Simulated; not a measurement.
Elements on the sites of an ideal zinc blende lattice, at a guessed lattice constant:

```
B Al P Ga In
1.0
    -5.28275   -5.28275    0.00000
     0.00000    5.28275    5.28275
    -5.28275    5.28275   -5.28275
B Al P Ga In
1 5 12 4 2
Cartesian
  -5.2828 2.6414 -2.6414
  0.0000 0.0000 0.0000
  -2.6414 2.6413 0.0000
  0.0000 2.6414 2.6414
  -5.2828 2.6413 2.6414
  -2.6414 5.2827 2.6414
  -6.6034 3.9621 -3.9621
  -9.2448 1.3207 -3.9621
  -6.6034 1.3206 -1.3207
  -3.9621 3.9620 -1.3207
  -3.9621 1.3207 1.3207
  -1.3207 3.9621 1.3207
  -6.6034 6.6035 -1.3207
  -9.2448 3.9621 -1.3207
  -6.6034 3.9620 1.3207
  -3.9621 6.6034 1.3207
  -3.9621 -1.3207 -1.3207
  -1.3207 1.3207 -1.3207
  -2.6414 -2.6414 0.0000
  -5.2828 -0.0001 0.0000
  -7.9241 2.6414 0.0000
  -5.2828 5.2828 0.0000
  -7.9241 0.0001 -2.6414
  -2.6414 0.0000 2.6414
```

Cell and atoms were relaxed without symmetry on coarser meshes and computed once more. All numbers below come from an electronic-structure code, DFT PBE, scalar-relativistic, plane waves, PAW.

Cutoff 420 eV; k points 4×4×3 on the computed 24-atom cell (Γ-centred); Gaussian smearing, width 0.02 eV; no spin polarisation.

The relaxation ran on 2×2×2 (shifted) k points with a smearing of 0.1 eV, from sites shaken by 0.02 Å.

Q: What does the relaxation give?

A: A volume of 20.77 Å³/atom and a gap on the mesh of 1.16 eV. It lies 0.41 eV/atom below the elements' standard states (static lattices, no corrections for gases). The atoms leave their sites by 0.16 Å (root mean square) and 0.37 Å at most, and the cell stretches by up to 0.7 % at fixed volume.

```
B Al P Ga In
1.0
    -5.51773   -5.45579    0.02231
    -0.02144    5.45492    5.49258
    -5.52156    5.48193   -5.49815
B Al P Ga In
1 5 12 4 2
Direct
  0.33366 0.16416 0.66394
  0.00757 0.00178 0.99310
  0.16941 0.32753 0.34060
  0.00105 0.50184 0.01345
  0.66723 0.83550 0.32524
  0.16904 0.83987 0.33915
  0.32505 0.15384 0.87827
  0.83410 0.16953 0.93397
  0.62398 0.32079 0.59125
  0.19732 0.31971 0.59008
  0.49655 0.49917 0.25393
  0.99843 0.49954 0.26815
  0.32101 0.67433 0.91165
  0.85046 0.67250 0.91246
  0.66080 0.82299 0.57494
  0.18349 0.86836 0.58787
  0.49450 0.00105 0.24494
  0.00393 0.00116 0.24455
  0.49334 0.00396 0.99296
  0.65529 0.32833 0.34092
  0.83450 0.66813 0.66341
  0.33223 0.66748 0.66250
  0.83664 0.17150 0.66906
  0.49618 0.49387 0.98910
```

The final mesh leaves forces up to 0.08 eV/Å and stresses up to 0.6 GPa: the relaxation ran on a coarser mesh, so the cell's shape, its bonds and its energy belong partly to that mesh.

The gap is read on a mesh, which can miss the band edges, so it can be too wide.

Cost: 2 runs of about 14 core-minutes in all (earlier runs that led there not counted), on Arm Neoverse N1 (shared hosts).